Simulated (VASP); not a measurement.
Set up this calculation in VASP 6.6.1, as the native input.

| Property | Result |
| --- | --- |
| Task | single point |
| Functional | PBEsol |
| Dispersion | D3(BJ) |
| Potentials or basis | VASP PAW PBE potentials, release 64 (S, W_sv) |
| Cutoff | 520 eV |
| k mesh | 12 × 12 × 1 |
| Occupations | gaussian, width 0.04 eV |
| Spin | no spin polarisation |
| Dipole correction | yes |
| Further INCAR settings | ALGO = Fast; EDIFF = 1e-07; NBANDS = 20 |

The structure of WS2 lies in POSCAR:

```
WS2
1.0
    3.1788996556      0.0000000000      0.0000000000
   -1.5894498278      2.7530078579      0.0000000000
    0.0000000000      0.0000000000     21.3400000000
S W
2 1
Direct
    0.6666666667      0.3333333333      0.3577073666
    0.6666666667      0.3333333333      0.5031260313
    0.3333333333      0.6666666667      0.4304549618
```

The cell was built by a generator and needn't be a form met in nature.

These files were run (other wordings do the same):

INCAR

```
  PREC = Accurate
  ENCUT = 520
  EDIFF = 1E-7
  ISMEAR = 0
  SIGMA = 0.04
  LREAL = F
  LASPH = T
  NELM = 100
  ALGO = Fast
  ISIF = 2
  LWAVE = F
  LCHARG = T
  LDIPOL = T
  IDIPOL = 3
  DIPOL = 0.5 0.5 0.430
  GGA = PS
  IVDW = 12
  LELF = T
  LVHAR = T
  LVACPOTAV = T
  NBANDS = 20
```

KPOINTS

```
regular mesh
0
Gamma
  12 12 1
```

Potentials or basis: VASP PAW PBE potentials, release 64 (S, W_sv).

The run is started by

```console
$ cat potpaw_PBE.64/S/POTCAR potpaw_PBE.64/W_sv/POTCAR > POTCAR
$ mpirun -np 1 vasp_std > vasp.out
```

It gave:

| Quantity | Value |
| --- | --- |
| Largest force | 0.051 eV/Å |
| Band gap on the k mesh | 1.76 eV, indirect (least direct gap 1.78 eV) |
| Dispersion energy per atom | -0.244 eV |
| Ionisation potential of the upper face | 5.74 eV |

Caveat: the PAW data sets were made with another functional, which shifts forces and pressure a little; spin-orbit coupling is left out, which moves the levels of the heavy elements.

It took 64 s on 1 thread of Intel(R) Xeon(R) Platinum 8488C (Sapphire Rapids) (shared host), peak memory 0.32 GiB.
